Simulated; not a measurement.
The calculation used DFT PBE, scalar-relativistic, plane waves, PAW. All cells share a 420 eV cutoff and Γ-centred k meshes spaced at most about 0.3 Å⁻¹ (about 0.25 or finer for metals, 2π included). No spin polarisation.

These are static total energies at zero pressure.

Compare these two cells of HfTi₂Ge₃, each relaxed at this level.

A.

```
CELL_PARAMETERS angstrom
1.84818 -4.90826 0.00000
1.84818 4.90826 0.00000
0.00000 0.00000 11.27194
ATOMIC_POSITIONS crystal
Hf 0.14560 0.85440 0.25000
Hf 0.85440 0.14560 0.75000
Ti 0.13695 0.86305 0.91426
Ti 0.86305 0.13695 0.08574
Ti 0.86305 0.13695 0.41426
Ti 0.13695 0.86305 0.58574
Ge 0.59803 0.40197 0.42328
Ge 0.40197 0.59803 0.57672
Ge 0.40197 0.59803 0.92328
Ge 0.59803 0.40197 0.07672
Ge 0.41646 0.58354 0.25000
Ge 0.58354 0.41646 0.75000
```

B.

```
CELL_PARAMETERS angstrom
-1.87903 2.65040 5.54974
1.87903 -2.65040 5.54974
1.87903 2.65040 -5.54974
ATOMIC_POSITIONS crystal
Hf 0.00000 0.00000 0.00000
Ti 0.66394 0.66394 0.00000
Ti 0.33606 0.33606 0.00000
Ge 0.82526 0.32526 0.50000
Ge 0.17474 0.67474 0.50000
Ge 0.50000 0.00000 0.50000
```

**Question.** Which form is favoured at zero pressure, and by what margin per atom?

**Answer.** A is lower, by 87 meV/atom. A has space group Cmcm (No. 63), 17.0 Å³/atom and no gap on its mesh; B has space group Immm (No. 71), 18.4 Å³/atom and no gap. Counting Ge atoms around Hf and Ti (those within 1.25 times the shortest such distance or 1.15 times the sum of covalent radii; a plus sign parts nearer from farther groups), A has Hf 7, Ti 5+2 and B has Hf 6, Ti 6. A holds Ge–Ge chains (shortest 2.59 Å); in B the shortest Ge–Ge distance is 3.61 Å. The denser one is the lower, and pressure would at first widen the difference. In A, Hf has 5 Ge at 2.66–2.73 Å, 2 Ge at 2.91 Å and 6 Ti at 3.33–3.38 Å; around Ti lie 5 Ge at 2.60–2.67 Å, 2 Ge at 2.96 Å, 3 Ti at 3.31–3.48 Å and 3 Hf at 3.33–3.38 Å; Ge on a site of symmetry m has 2 Ge at 2.59–2.64 Å, 3 Ti at 2.60–2.63 Å, 2 Hf at 2.73 Å and 2 Ti at 2.96 Å; 1 more site not described. In B, Hf has 6 Ge at 2.65–2.70 Å; Ti has 6 Ge at 2.60–2.65 Å; Ge on a site of symmetry mm2 is surrounded by 4 Ti at 2.60–2.65 Å and 2 Hf at 2.70 Å; 1 more site not described. Both come from invented guesses. The lowest form computed isn't among them: it has space group Cmcm (No. 63), 17.0 Å³/atom and lies 5 meV/atom below the best shown.

Spin–orbit coupling, which can matter for Hf, is left out. Cells relaxed within their symmetry can be saddle points. Some candidate types were left out of the draw beforehand, so a known form may be missing.
